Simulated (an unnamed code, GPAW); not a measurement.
# ZnCu2SnS4 with GLLB-SC from a Python script

These are simulated results from GPAW 26.7.0, not measurements. The cell was built from a prototype and was relaxed with r2SCAN in plane waves (unnamed code). It may be hypothetical. All runs are without spin polarisation.

It is tetragonal, I-4 (No. 82); conventional cell a = 5.414 Å, c = 10.823 Å, 19.83 Å³ an atom. Cu is surrounded by 4 S at 2.30 Å; Zn is surrounded by 4 S at 2.34 Å; Sn is surrounded by 4 S at 2.44 Å; S is surrounded by 2 Cu at 2.30 Å and 1 Zn at 2.34 Å and 1 Sn at 2.44 Å.

GLLB-SC is a model potential. Its fundamental gap is the Kohn-Sham gap plus a derivative discontinuity, which the script evaluates at the band edges among the listed k points. Its total energy isn't variational and serves nothing here.

The script, run.py:

```python
import json
from ase import Atoms
from gpaw import GPAW, PW, FermiDirac

atoms = Atoms(['Cu', 'Cu', 'Zn', 'Sn', 'S', 'S', 'S', 'S'],
              cell=[[-2.706983, 2.706983, 5.41129], [2.706983, -2.706983, 5.41129], [2.706983, 2.706983, -5.41129]],
              scaled_positions=[[-0.0, 0.0, -0.0], [0.75, 0.25, 0.5], [0.25, 0.75, 0.5], [0.5, 0.5, -0.0], [0.106575, 0.628697, 0.993536], [0.371303, 0.364839, 0.477878], [0.635161, 0.11304, 0.006464], [0.88696, 0.893425, 0.522122]],
              pbc=True)
calc = GPAW(mode=PW(400), xc='GLLBSC', kpts={'size': (4, 4, 4), 'gamma': True},
            occupations=FermiDirac(0.02), maxiter=100, legacy_gpaw=True, txt='gpaw.txt')
atoms.calc = calc
res = {'energy': atoms.get_potential_energy(force_consistent=True)}
res['electrons'] = calc.get_number_of_electrons()
res['k'] = calc.get_ibz_k_points().tolist()
res['levels'] = [calc.get_eigenvalues(kpt=i).tolist() for i in range(len(res['k']))]
points = [[0.0, 0.0, 0.0], [0.0, 0.0, 0.5], [0.25, 0.25, 0.25], [0.0, 0.5, 0.0], [0.5, 0.5, -0.5], [0.312562, 0.687438, -0.312562], [-0.312562, 0.312562, 0.312562], [-0.125124, 0.125124, 0.5], [0.5, 0.5, -0.125124]]
bands = calc.fixed_density(kpts=points, symmetry='off', nbands=round(res['electrons']) // 2 + 6, convergence={'bands': -2}, txt='bands.txt')
res['points'] = [bands.get_eigenvalues(kpt=i).tolist() for i in range(len(points))]
homo, lumo = bands.get_homo_lumo()
potential = calc.hamiltonian.xc.response.calculate_discontinuity_potential(homo, lumo)
res['discontinuity'] = bands.hamiltonian.xc.response.calculate_discontinuity(potential)
json.dump(res, open('results.json', 'w'))
print('free energy (eV):', round(res['energy'], 5))
```

Command: `python run.py`.

The log gpaw.txt, trimmed of paths, versions and times, then the last line on the terminal. An iter line gives the energy in eV and the logarithms of the changes of orbitals (plane waves alone) and density (c: converged):

```
___ ___ ___ _ _ _
 |   |   |_  | | | |

 | | | | | . | | | |

 |__ |  _|___|_____|  26.7.0
 |___|_|

Input parameters:
  kpts: {gamma: True,
         size: (4, 4, 4)}
  maxiter: 100
  mode: {ecut: 400.0,
         name: pw}
  occupations: {fixmagmom: False,
                name: fermi-dirac,
                width: 0.02}
  xc: GLLBSC

System changes: positions, numbers, cell, pbc, initial_charges, initial_magmoms

Initialize ...

species:
  Cu:
    name:    Copper
    Z:       29.0
    valence: 11
    core:    18
    charge:  0.0  # [|e|]
    compensation charges:
      type: gauss
      rc: 0.33  # [Å]
      lmax: 2
    cutoffs:
      filter: 2.06  # [Å]
      core: 2.38  # [Å]
    projectors
    | kind |    occ | energy [eV] | rcut [Å] |

    |------|--------|-------------|----------|

    |   4s |  1.000 |      -7.104 |    1.164 |

    |   4p |  0.000 |      -2.358 |    1.164 |

    |   3d | 10.000 |      -8.481 |    1.058 |

    |    s |        |      20.107 |    1.164 |

    |    p |        |      24.854 |    1.164 |

    |    d |        |      18.730 |    1.058 |

    Using partial waves for Cu as LCAO basis

  Zn:
    name:    Zinc
    Z:       30.0
    valence: 12
    core:    18
    charge:  0.0  # [|e|]
    compensation charges:
      type: gauss
      rc: 0.37  # [Å]
      lmax: 2
    cutoffs:
      filter: 2.14  # [Å]
      core: 2.23  # [Å]
    projectors
    | kind |    occ | energy [eV] | rcut [Å] |

    |------|--------|-------------|----------|

    |   4s |  2.000 |      -8.797 |    1.286 |

    |   4p |  0.000 |      -3.452 |    1.270 |

    |   3d | 10.000 |     -13.837 |    1.180 |

    |    s |        |      18.415 |    1.286 |

    |    p |        |      23.759 |    1.270 |

    |    d |        |      13.374 |    1.180 |

    Using partial waves for Zn as LCAO basis

  Sn:
    name:    Tin
    Z:       50.0
    valence: 14
    core:    36
    charge:  0.0  # [|e|]
    compensation charges:
      type: gauss
      rc: 0.38  # [Å]
      lmax: 2
    cutoffs:
      filter: 2.23  # [Å]
      core: 2.35  # [Å]
    projectors
    | kind |    occ | energy [eV] | rcut [Å] |

    |------|--------|-------------|----------|

    |   5s |  2.000 |     -11.581 |    1.201 |

    |   5p |  2.000 |      -5.035 |    1.270 |

    |   4d | 10.000 |     -27.256 |    1.185 |

    |    s |        |      15.630 |    1.201 |

    |    p |        |      22.176 |    1.270 |

    |    d |        |      -0.045 |    1.185 |

    Using partial waves for Sn as LCAO basis

  S:
    name:    Sulfur
    Z:       16.0
    valence: 6
    core:    10
    charge:  0.0  # [|e|]
    compensation charges:
      type: gauss
      rc: 0.24  # [Å]
      lmax: 2
    cutoffs:
      filter: 1.77  # [Å]
      core: 1.66  # [Å]
    projectors
    | kind |    occ | energy [eV] | rcut [Å] |

    |------|--------|-------------|----------|

    |   3s |  2.000 |     -20.260 |    0.974 |

    |   3p |  4.000 |     -10.120 |    0.979 |

    |    s |        |       6.952 |    0.974 |

    |    p |        |      17.091 |    0.979 |

    |    d |        |       0.000 |    0.900 |

    Using partial waves for S as LCAO basis

Reference energy: -350084.482999  # eV
[... 10 lines left out ...]

Symmetries present (total): 1

  ( 1  0  0)
  ( 0  1  0)
  ( 0  0  1)

64 k-points: 4 x 4 x 4 Monkhorst-Pack grid + [1/8,1/8,1/8]
36 k-points in the irreducible part of the Brillouin zone
       k-points in crystal coordinates                weights
   0:     0.00000000    0.00000000    0.00000000          1/64
   1:     0.00000000    0.00000000    0.25000000          2/64
   2:     0.00000000    0.00000000    0.50000000          1/64
   3:     0.00000000    0.25000000   -0.25000000          2/64
   4:     0.00000000    0.25000000    0.00000000          2/64
   5:     0.00000000    0.25000000    0.25000000          2/64
   6:     0.00000000    0.25000000    0.50000000          2/64
   7:     0.00000000    0.50000000    0.00000000          1/64
   8:     0.00000000    0.50000000    0.25000000          2/64
   9:     0.00000000    0.50000000    0.50000000          1/64
          ...
  35:     0.50000000    0.50000000    0.50000000          1/64

Wave functions: Plane wave expansion
  Cutoff energy: 400.000 eV
  Number of coefficients (min, max): 2860, 2904
  Pulay-stress correction: 0.000000 eV/Ang^3 (de/decut=0.000000)
  Using FFTW library
  ScaLapack parameters: grid=1x1, blocksize=None
  Wavefunction extrapolation:
    Improved wavefunction reuse through dual PAW basis

Occupation numbers: Fermi-Dirac:
  width: 0.0200  # eV

Eigensolver
   Davidson(niter=2)

Densities:
  Coarse grid: 32*32*32 grid
  Fine grid: 64*64*64 grid
  Total Charge: 0.000000

Density mixing:
  Method: separate
  Backend: msr1
  Linear mixing parameter: 0.05
  old densities: 10
  Width of damping distribution: 1.1
  Damping of long wavelength oscillations: 20

Hamiltonian:
  XC and Coulomb potentials evaluated on a 64*64*64 grid
  Using the GLLBSC Exchange-Correlation functional
  External potential:
    NoExternalPotential

XC parameters: GLLBSC functional being used consists of
  -----------------------------------------------------------------------
  | Weight | Module     | Description                                   |

  -----------------------------------------------------------------------
  |  1.000 | SCREENING  | GGA_X_PBE_SOL with 2 nearest neighbor stencil |

  |  1.000 | RESPONSE   | eps=0.0500 eV                                 |

  |  1.000 | XC         | GGA_C_PBE_SOL with 2 nearest neighbor stencil |

  -----------------------------------------------------------------------

Total number of cores used: 1

Number of atoms: 8
Number of atomic orbitals: 52
Number of bands in calculation: 48
Number of valence electrons: 72
Bands to converge: occupied

... initialized

Initializing position-dependent things.

Density initialized from atomic densities
Creating initial wave functions:
  48 bands from LCAO basis set
Positions:
   0 Cu     0.000000    0.000000    0.000000    ( 0.0000,  0.0000,  0.0000)
   1 Cu     0.000000    2.706983    2.705645    ( 0.0000,  0.0000,  0.0000)
   2 Zn     2.706983    0.000000    2.705645    ( 0.0000,  0.0000,  0.0000)
   3 Sn     0.000000    0.000000    5.411290    ( 0.0000,  0.0000,  0.0000)
   4 S      4.102860    1.276110   -1.397541    ( 0.0000,  0.0000,  0.0000)
   5 S      1.276110    1.311106    1.397541    ( 0.0000,  0.0000,  0.0000)
   6 S     -1.395875    1.430871    4.013754    ( 0.0000,  0.0000,  0.0000)
   7 S      1.430876    1.395875    6.808826    ( 0.0000,  0.0000,  0.0000)

Unit cell:
           periodic     x           y           z      points  spacing
  1. axis:    yes   -2.706983    2.706983    5.411290    32     0.1513
  2. axis:    yes    2.706983   -2.706983    5.411290    32     0.1513
  3. axis:    yes    2.706983    2.706983   -5.411290    32     0.1196

  Lengths:   6.628542   6.628542   6.628542
  Angles:  131.793423 131.793423  70.555489

Effective grid spacing dv^(1/3) = 0.1692

iter:   1   -38.288209
iter:   2   -36.850865   -0.81  -1.21
iter:   3   -35.280059   -1.32  -1.23
iter:   4   -34.006600   -1.63  -1.48
iter:   5   -34.165932   -2.74  -1.62
iter:   6   -34.259024   -2.32  -1.70
iter:   7   -34.243875   -3.51  -2.04
iter:   8   -34.297823   -3.72  -2.20
iter:   9   -34.398303   -3.70  -2.44
iter:  10   -34.416193   -4.47  -3.06
iter:  11   -34.425778c  -4.70  -3.09
iter:  12   -34.440678c  -5.33  -3.27
iter:  13   -34.445488c  -5.78  -3.69
iter:  14   -34.446807c  -6.17  -4.02c
iter:  15   -34.446373c  -7.03  -4.40c
iter:  16   -34.446723c  -7.54c -4.76c

Converged after 16 iterations.

Energy contributions relative to reference atoms: (reference = -350084.482999)

Kinetic:       +121.296824
Potential:     -114.106337
External:        +0.000000
XC:             -43.021158
Entropy (-ST):   -0.000000
Local:           +1.383948
SIC:             +0.000000
--------------------------
Free energy:    -34.446723
Extrapolated:   -34.446723

GLLBSC response reference energy: 4.01951 eV (from HOMO)

Showing only first 2 kpts
 Kpt  Band  Eigenvalues  Occupancy
  0    34      3.98604    2.00000
  0    35      4.01932    2.00000
  0    36      4.86886    0.00000
  0    37      6.65545    0.00000

  1    34      3.37584    2.00000
  1    35      3.82947    2.00000
  1    36      5.84039    0.00000
  1    37      7.53182    0.00000

Fermi level: 4.48374

Gap: 0.850 eV
Transition (v -> c):
  (s=0, k=0, n=35, [0.00, 0.00, 0.00]) -> (s=0, k=0, n=36, [0.00, 0.00, 0.00])
No difference between direct/indirect transitions

free energy (eV): -34.44672
```

The gap in the log is over the mesh alone; results.json adds the listed points. GLLB-SC gives a gap of 1.20 eV (0.850 eV Kohn-Sham over the listed points plus 0.352 eV discontinuity). On the same cell, plane-wave PBE (unnamed code, 6×6×6 k points and the special points) gives a gap of 0.18 eV and r2SCAN a gap of 0.47 eV; on shared hosts these took about 34 and 73 core-seconds on the 8-atom cell. Spin-orbit coupling, left out in all these runs, can cut or reorder the gap by tenths of an eV, up to about 1 eV with Pb or Bi.

Spin-orbit coupling is left out, which matters wherever the heavy atoms make up the band edges.
